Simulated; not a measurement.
**YbNi2Sn2: relaxation**

Input:

```yaml
crystal:
  lattice:
    - [4.37516911, 7.57801355, 0.0]
    - [-2.18758455, 3.78900677, 0.0]
    - [0.0, 0.0, 7.40082917]
  atoms:
    - { symbol: Yb, position: [0.0, 0.0, 0.0] }
    - { symbol: Yb, position: [0.5, 0.0, 0.0] }
    - { symbol: Sn, position: [0.166665, 0.33334, 0.2585] }
    - { symbol: Sn, position: [0.666665, 0.33334, 0.2585] }
    - { symbol: Sn, position: [0.333335, 0.66666, 0.7415] }
    - { symbol: Sn, position: [0.833335, 0.66666, 0.7415] }
    - { symbol: Ni, position: [0.166665, 0.33334, 0.6323] }
    - { symbol: Ni, position: [0.666665, 0.33334, 0.6323] }
    - { symbol: Ni, position: [0.333335, 0.66666, 0.3677] }
    - { symbol: Ni, position: [0.833335, 0.66666, 0.3677] }
  symmetry: { detect: false, time_reversal: true }
kpoints:
  mp_grid: { grid: [3, 6, 3], shift: [0, 0, 0] }
magnetization:
  spin_polarized: true
scf:
  occupations: { method: fermi_dirac }
  lower_state_search: "off"
hamiltonian:
  pseudopotentials: { kind: paw }
  xc: pbe
basis:
  ecutwfc: 420
  fft_grid_basis: typed
relax:
  max_steps: 80
  f_tol: 0.03
output:
  forces: true
  stress: true
  eigenvalues: true
  bader: true
  populations: true
  elf: true
  write_potential: true
  volumetric_format: npy
  dos:
    e_range: [-12, 8]
    de: 0.05
    projected: { site_lists: { Ni: [Ni], Sn: [Sn], Yb: [Yb] } }
checkpoint:
  read: saved_state
```

Run with:

```bash
dft run input.yaml --threads 2 --pin off --max-ram 4096MiB --backend cpu --events-out ev --progress --plain --runs-dir out
```

Origin of the cell: a known structure type with other elements, at an estimated volume, so it need not be a known compound.

The smearing width isn't typed, so it takes its default of 0.1 eV.

The saved state is a converged single point of the same cell.

The program first moved the atoms by about 0.01 Å at random, to leave a saddle point that the symmetry would hold.

Steps:

```tsv
step	ΔF (meV/atom)	max force component (eV/Å)	SCF iterations	step was
1	0.0	1.441	21	accepted
2	-69.0	0.259	16	accepted
3	-75.1	0.164	16	accepted
4	-78.5	0.062	23	accepted
5	-79.5	0.040	23	accepted
6	-83.2	0.153	30	accepted
7	-94.5	0.193	21	accepted
8	-102.1	0.062	20	accepted
9	-101.7	0.060	26	rejected
10	-102.4	0.037	25	accepted
11	-102.6	0.003	22	accepted
```

The starting structure.

Space group P-3m1 (No. 164); the run's cell has a = 8.750 Å, b = 4.375 Å, c = 7.401 Å, α = 90.00°, β = 90.00°, γ = 60.00°. Shortest distances: Ni–Sn 2.65 Å, Sn–Yb 3.17 Å, Ni–Ni 3.20 Å.

The relaxed structure.

Space group P2_1/m (No. 11); the run's cell has a = 8.750 Å, b = 4.375 Å, c = 7.401 Å, α = 90.00°, β = 90.00°, γ = 60.00°. Shortest distances: Ni–Sn 2.55 Å, Ni–Yb 3.29 Å, Sn–Sn 3.42 Å, Sn–Yb 3.57 Å.

```
CELL_PARAMETERS angstrom
4.37517 7.57801 0.00000
-2.18758 3.78901 0.00000
0.00000 0.00000 7.40083
ATOMIC_POSITIONS crystal
Yb 0.99814 0.00265 0.99909
Yb 0.50213 0.99870 0.00154
Sn 0.16625 0.33456 0.34009
Sn 0.66734 0.33352 0.34401
Sn 0.33403 0.66679 0.66066
Sn 0.83295 0.66781 0.65665
Ni 0.16637 0.33446 0.70625
Ni 0.66731 0.33345 0.71161
Ni 0.33392 0.66689 0.29454
Ni 0.83298 0.66788 0.28905
```

```
Free energy lowered by  : 102.6 meV/atom
Final pressure          : -5.00 GPa
Relaxation steps listed : 11
```

Caveats: f shells without a U or exact exchange are poorly placed; no moments, though an odd count or open d shells may carry them; no spin-orbit coupling, though heavy elements are present; spin is on but no moment was typed; the SCF threshold is looser than advised for a stress; the program displaced the start to leave a saddle point.

Time: 11 min on 2 threads of Intel(R) Xeon(R) 6975P-C (Granite Rapids), on a shared host, peak memory 1.3 GiB, from a saved density.
